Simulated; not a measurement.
Input and steps of a relaxation of cell and atoms on a 12-atom cell of Ti₃SiO₈ built on tetragonal HfO2 (relaxed group Pmm2) (a PAW code, PBEsol). It starts from the PBE relaxation's end cell.

```yaml
crystal:
  lattice:
    - [3.674690791, 0.0, 0.0]
    - [0.0, 5.8926160465, 0.0]
    - [0.0, 0.0, 6.7265795408]
  atoms:
    - { symbol: Ti, position: [0.0, 0.7526562308, 0.0875860386] }
    - { symbol: Si, position: [0.5, 0.0, 0.3982617663] }
    - { symbol: O, position: [0.5, 0.7719935978, 0.5552863913] }
    - { symbol: O, position: [0.5, 0.7748634107, 0.1857700388] }
    - { symbol: O, position: [0.0, 0.0, 0.3330847383] }
    - { symbol: O, position: [0.0, 0.0, 0.9281719716] }
    - { symbol: Ti, position: [0.0, 0.2473437692, 0.0875860386] }
    - { symbol: Ti, position: [0.5, 0.5, 0.4286646982] }
    - { symbol: O, position: [0.5, 0.2280064022, 0.5552863913] }
    - { symbol: O, position: [0.5, 0.2251365893, 0.1857700388] }
    - { symbol: O, position: [0.0, 0.5, 0.3236438806] }
    - { symbol: O, position: [0.0, 0.5, 0.9308880076] }
kpoints:
  mp_grid: { grid: [6, 4, 4] }
hamiltonian:
  xc: pbesol
scf:
  occupations: { method: fermi_dirac, width: 0.02 }
relax:
  f_tol: 0.005
  cell: {}
```

Of the 20 recorded frames of the trajectory, 13 are shown, each with fractional positions and then forces in eV/Å along x, y and z. Some frames, the last among them, repeat a geometry solved again on a basis re-selected at its cell; pressure is positive in compression.

Step 1: energy 0.0 meV/atom from step 1, largest force component 0.366 eV/Å, pressure -5.00 GPa; a = 3.675 Å, b = 5.893 Å, c = 6.727 Å, α = 90.00°, β = 90.00°, γ = 90.00°
```
Ti 0.0000 0.7527 0.0876     0.000   0.013   0.098
Si 0.5000 0.0000 0.3983     0.000   0.000  -0.095
O  0.5000 0.7720 0.5553     0.000  -0.100  -0.284
O  0.5000 0.7749 0.1858     0.000   0.006   0.058
O  0.0000 0.0000 0.3331     0.000   0.000  -0.155
O  0.0000 0.0000 0.9282     0.000   0.000   0.366
Ti 0.0000 0.2473 0.0876     0.000  -0.013   0.098
Ti 0.5000 0.5000 0.4287     0.000   0.000  -0.133
O  0.5000 0.2280 0.5553     0.000   0.100  -0.284
O  0.5000 0.2251 0.1858     0.000  -0.006   0.058
O  0.0000 0.5000 0.3236     0.000   0.000  -0.076
O  0.0000 0.5000 0.9309     0.000   0.000   0.348
```

Step 2: energy -6.5 meV/atom from step 1, largest force component 0.142 eV/Å, pressure -1.65 GPa; a = 3.654 Å, b = 5.852 Å, c = 6.599 Å, α = 90.00°, β = 90.00°, γ = 90.00°
```
Ti 0.0000 0.7525 0.0857     0.000   0.005   0.000
Si 0.5000 0.0000 0.4005     0.000   0.000  -0.075
O  0.5000 0.7714 0.5603     0.000   0.019  -0.142
O  0.5000 0.7742 0.1850     0.000   0.029   0.074
O  0.0000 0.0000 0.3337     0.000   0.000   0.007
O  0.0000 0.0000 0.9235     0.000   0.000   0.134
Ti 0.0000 0.2475 0.0857     0.000  -0.005   0.000
Ti 0.5000 0.5000 0.4302     0.000   0.000   0.001
O  0.5000 0.2286 0.5603     0.000  -0.019  -0.142
O  0.5000 0.2258 0.1850     0.000  -0.029   0.074
O  0.0000 0.5000 0.3241     0.000   0.000  -0.039
O  0.0000 0.5000 0.9259     0.000   0.000   0.106
```

Step 3: energy -8.3 meV/atom from step 1, largest force component 0.067 eV/Å, pressure +0.17 GPa; a = 3.643 Å, b = 5.839 Å, c = 6.497 Å, α = 90.00°, β = 90.00°, γ = 90.00°
```
Ti 0.0000 0.7523 0.0839     0.000   0.006  -0.027
Si 0.5000 0.0000 0.4020     0.000   0.000  -0.067
O  0.5000 0.7715 0.5640     0.000   0.016   0.003
O  0.5000 0.7740 0.1846     0.000   0.036   0.023
O  0.0000 0.0000 0.3348     0.000   0.000   0.046
O  0.0000 0.0000 0.9197     0.000   0.000   0.003
Ti 0.0000 0.2477 0.0839     0.000  -0.006  -0.027
Ti 0.5000 0.5000 0.4322     0.000   0.000   0.048
O  0.5000 0.2285 0.5640     0.000  -0.016   0.003
O  0.5000 0.2260 0.1846     0.000  -0.036   0.023
O  0.0000 0.5000 0.3246     0.000   0.000   0.001
O  0.0000 0.5000 0.9217     0.000   0.000  -0.030
```

Step 4: energy -8.4 meV/atom from step 1, largest force component 0.062 eV/Å, pressure +0.10 GPa; a = 3.643 Å, b = 5.841 Å, c = 6.483 Å, α = 90.00°, β = 90.00°, γ = 90.00°
```
Ti 0.0000 0.7524 0.0834     0.000   0.000  -0.008
Si 0.5000 0.0000 0.4022     0.000   0.000  -0.062
O  0.5000 0.7717 0.5646     0.000  -0.006   0.014
O  0.5000 0.7743 0.1846     0.000   0.020   0.011
O  0.0000 0.0000 0.3352     0.000   0.000   0.021
O  0.0000 0.0000 0.9190     0.000   0.000   0.002
Ti 0.0000 0.2476 0.0834     0.000   0.000  -0.008
Ti 0.5000 0.5000 0.4330     0.000   0.000   0.026
O  0.5000 0.2283 0.5646     0.000   0.006   0.014
O  0.5000 0.2257 0.1846     0.000  -0.020   0.011
O  0.0000 0.5000 0.3248     0.000   0.000  -0.005
O  0.0000 0.5000 0.9208     0.000   0.000  -0.013
```

Step 5: energy -8.7 meV/atom from step 1, largest force component 0.011 eV/Å, pressure 0.00 GPa; a = 3.643 Å, b = 5.844 Å, c = 6.452 Å, α = 90.00°, β = 90.00°, γ = 90.00°
```
Ti 0.0000 0.7524 0.0826     0.000  -0.003   0.001
Si 0.5000 0.0000 0.4024     0.000   0.000  -0.011
O  0.5000 0.7718 0.5660     0.000   0.001   0.005
O  0.5000 0.7747 0.1843     0.000   0.000   0.001
O  0.0000 0.0000 0.3357     0.000   0.000   0.003
O  0.0000 0.0000 0.9177     0.000   0.000  -0.003
Ti 0.0000 0.2476 0.0826     0.000   0.003   0.001
Ti 0.5000 0.5000 0.4342     0.000   0.000   0.003
O  0.5000 0.2282 0.5660     0.000  -0.001   0.005
O  0.5000 0.2253 0.1843     0.000   0.000   0.001
O  0.0000 0.5000 0.3251     0.000   0.000  -0.007
O  0.0000 0.5000 0.9192     0.000   0.000   0.001
```

Step 6: energy -8.7 meV/atom from step 1, largest force component 0.008 eV/Å, pressure 0.00 GPa; a = 3.644 Å, b = 5.843 Å, c = 6.449 Å, α = 90.00°, β = 90.00°, γ = 90.00°
```
Ti 0.0000 0.7524 0.0825     0.000  -0.001   0.004
Si 0.5000 0.0000 0.4024     0.000   0.000  -0.008
O  0.5000 0.7718 0.5662     0.000  -0.001   0.002
O  0.5000 0.7747 0.1843     0.000   0.000   0.002
O  0.0000 0.0000 0.3358     0.000   0.000  -0.001
O  0.0000 0.0000 0.9175     0.000   0.000  -0.001
Ti 0.0000 0.2476 0.0825     0.000   0.001   0.004
Ti 0.5000 0.5000 0.4343     0.000   0.000  -0.002
O  0.5000 0.2282 0.5662     0.000   0.001   0.002
O  0.5000 0.2253 0.1843     0.000   0.000   0.002
O  0.0000 0.5000 0.3251     0.000   0.000  -0.002
O  0.0000 0.5000 0.9190     0.000   0.000  -0.001
```

Step 14: energy -7.3 meV/atom from step 1, largest force component 0.004 eV/Å, pressure -0.10 GPa; a = 3.642 Å, b = 5.846 Å, c = 6.284 Å, α = 90.00°, β = 90.00°, γ = 90.00°
```
Ti 0.0000 0.7523 0.0780     0.000   0.000   0.000
Si 0.5000 0.0000 0.4060     0.000   0.000   0.002
O  0.5000 0.7720 0.5743     0.000  -0.001  -0.001
O  0.5000 0.7747 0.1828     0.000   0.001   0.000
O  0.0000 0.0000 0.3379     0.000   0.000  -0.004
O  0.0000 0.0000 0.9093     0.000   0.000   0.001
Ti 0.0000 0.2477 0.0780     0.000   0.000   0.000
Ti 0.5000 0.5000 0.4394     0.000   0.000   0.001
O  0.5000 0.2280 0.5743     0.000   0.001  -0.001
O  0.5000 0.2253 0.1828     0.000  -0.001   0.000
O  0.0000 0.5000 0.3269     0.000   0.000   0.000
O  0.0000 0.5000 0.9101     0.000   0.000   0.000
```

Step 15: energy -7.9 meV/atom from step 1, largest force component 0.014 eV/Å, pressure 0.00 GPa; a = 3.641 Å, b = 5.850 Å, c = 6.210 Å, α = 90.00°, β = 90.00°, γ = 90.00°
```
Ti 0.0000 0.7523 0.0760     0.000   0.012   0.000
Si 0.5000 0.0000 0.4076     0.000   0.000   0.014
O  0.5000 0.7720 0.5779     0.000   0.004  -0.005
O  0.5000 0.7748 0.1820     0.000  -0.003   0.000
O  0.0000 0.0000 0.3391     0.000   0.000  -0.013
O  0.0000 0.0000 0.9057     0.000   0.000   0.003
Ti 0.0000 0.2477 0.0760     0.000  -0.012   0.000
Ti 0.5000 0.5000 0.4418     0.000   0.000   0.003
O  0.5000 0.2280 0.5779     0.000  -0.004  -0.005
O  0.5000 0.2252 0.1820     0.000   0.003   0.000
O  0.0000 0.5000 0.3277     0.000   0.000   0.004
O  0.0000 0.5000 0.9061     0.000   0.000  -0.002
```

Step 16: energy -7.8 meV/atom from step 1, largest force component 0.006 eV/Å, pressure -0.01 GPa; a = 3.641 Å, b = 5.849 Å, c = 6.220 Å, α = 90.00°, β = 90.00°, γ = 90.00°
```
Ti 0.0000 0.7523 0.0763     0.000   0.002   0.002
Si 0.5000 0.0000 0.4074     0.000   0.000   0.005
O  0.5000 0.7721 0.5774     0.000   0.002  -0.002
O  0.5000 0.7748 0.1821     0.000  -0.002   0.000
O  0.0000 0.0000 0.3388     0.000   0.000  -0.006
O  0.0000 0.0000 0.9062     0.000   0.000  -0.001
Ti 0.0000 0.2477 0.0763     0.000  -0.002   0.002
Ti 0.5000 0.5000 0.4415     0.000   0.000  -0.002
O  0.5000 0.2279 0.5774     0.000  -0.002  -0.002
O  0.5000 0.2252 0.1821     0.000   0.002   0.000
O  0.0000 0.5000 0.3276     0.000   0.000   0.002
O  0.0000 0.5000 0.9067     0.000   0.000   0.001
```

Step 17: energy -7.8 meV/atom from step 1, largest force component 0.003 eV/Å, pressure 0.00 GPa; a = 3.641 Å, b = 5.849 Å, c = 6.220 Å, α = 90.00°, β = 90.00°, γ = 90.00°
```
Ti 0.0000 0.7523 0.0763     0.000   0.001   0.000
Si 0.5000 0.0000 0.4074     0.000   0.000   0.003
O  0.5000 0.7721 0.5774     0.000   0.001   0.000
O  0.5000 0.7748 0.1821     0.000  -0.001  -0.001
O  0.0000 0.0000 0.3388     0.000   0.000  -0.002
O  0.0000 0.0000 0.9062     0.000   0.000  -0.001
Ti 0.0000 0.2477 0.0763     0.000  -0.001   0.000
Ti 0.5000 0.5000 0.4415     0.000   0.000  -0.001
O  0.5000 0.2279 0.5774     0.000  -0.001   0.000
O  0.5000 0.2252 0.1821     0.000   0.001  -0.001
O  0.0000 0.5000 0.3277     0.000   0.000   0.001
O  0.0000 0.5000 0.9067     0.000   0.000   0.000
```

Step 18: energy -7.4 meV/atom from step 1, largest force component 0.004 eV/Å, pressure -0.02 GPa; a = 3.641 Å, b = 5.849 Å, c = 6.220 Å, α = 90.00°, β = 90.00°, γ = 90.00°
```
Ti 0.0000 0.7523 0.0763     0.000   0.001   0.000
Si 0.5000 0.0000 0.4074     0.000   0.000   0.004
O  0.5000 0.7721 0.5774     0.000   0.001  -0.001
O  0.5000 0.7748 0.1821     0.000  -0.001   0.000
O  0.0000 0.0000 0.3388     0.000   0.000  -0.002
O  0.0000 0.0000 0.9062     0.000   0.000  -0.001
Ti 0.0000 0.2477 0.0763     0.000  -0.001   0.000
Ti 0.5000 0.5000 0.4415     0.000   0.000  -0.001
O  0.5000 0.2279 0.5774     0.000  -0.001  -0.001
O  0.5000 0.2252 0.1821     0.000   0.001   0.000
O  0.0000 0.5000 0.3277     0.000   0.000   0.001
O  0.0000 0.5000 0.9067     0.000   0.000   0.000
```

Step 19: energy -7.6 meV/atom from step 1, largest force component 0.002 eV/Å, pressure -0.01 GPa; a = 3.642 Å, b = 5.850 Å, c = 6.200 Å, α = 90.00°, β = 90.00°, γ = 90.00°
```
Ti 0.0000 0.7524 0.0758     0.000  -0.001   0.000
Si 0.5000 0.0000 0.4079     0.000   0.000  -0.002
O  0.5000 0.7721 0.5784     0.000   0.002   0.002
O  0.5000 0.7747 0.1819     0.000   0.000   0.000
O  0.0000 0.0000 0.3390     0.000   0.000  -0.001
O  0.0000 0.0000 0.9053     0.000   0.000  -0.001
Ti 0.0000 0.2476 0.0758     0.000   0.001   0.000
Ti 0.5000 0.5000 0.4421     0.000   0.000  -0.001
O  0.5000 0.2279 0.5784     0.000  -0.002   0.002
O  0.5000 0.2253 0.1819     0.000   0.000   0.000
O  0.0000 0.5000 0.3279     0.000   0.000   0.000
O  0.0000 0.5000 0.9057     0.000   0.000   0.001
```

Step 20: energy -7.4 meV/atom from step 1, largest force component 0.002 eV/Å, pressure -0.01 GPa; a = 3.642 Å, b = 5.850 Å, c = 6.200 Å, α = 90.00°, β = 90.00°, γ = 90.00°
```
Ti 0.0000 0.7524 0.0758     0.000  -0.001   0.000
Si 0.5000 0.0000 0.4079     0.000   0.000  -0.001
O  0.5000 0.7721 0.5784     0.000   0.002   0.002
O  0.5000 0.7747 0.1819     0.000   0.000   0.000
O  0.0000 0.0000 0.3390     0.000   0.000  -0.001
O  0.0000 0.0000 0.9053     0.000   0.000  -0.001
Ti 0.0000 0.2476 0.0758     0.000   0.001   0.000
Ti 0.5000 0.5000 0.4421     0.000   0.000  -0.001
O  0.5000 0.2279 0.5784     0.000  -0.002   0.002
O  0.5000 0.2253 0.1819     0.000   0.000   0.000
O  0.0000 0.5000 0.3279     0.000   0.000   0.000
O  0.0000 0.5000 0.9057     0.000   0.000   0.000
```

The walk took 16 steps, besides SCFs solved again on a fresh basis, and changed the volume by -9.3 %. The last SCF, on a fresh basis, lies 7.4 meV an atom below the first. At the end: space group Pmm2 (No. 25), orthorhombic; a = 3.642 Å, b = 5.850 Å, c = 6.200 Å in the conventional setting, 11.01 Å³ an atom. Ti has 6 O at 1.79–2.18 Å and 2 Ti at 2.90–2.95 Å; Si has 6 O at 1.70–1.92 Å; O has 1 Si at 1.70 Å and 1 Ti at 1.80 Å; O has 1 Si at 1.92 Å and 3 Ti at 1.94–2.28 Å; O has 2 Si at 1.87 Å and 2 Ti at 2.18 Å; O has 2 Ti at 1.79 Å; Ti has 6 O at 1.80–2.28 Å; O has 4 Ti at 1.95–2.15 Å (further sites aren't listed).

Wall time 49 s on 1 × NVIDIA H100 80GB HBM3 with 2 threads of AMD EPYC 7R13 Processor (Zen 3), on a shared host, load about 1.4 per core; peak host memory 1.3 GiB.

(Calculated; spin-unpolarised; the phase may be known or hypothetical.)
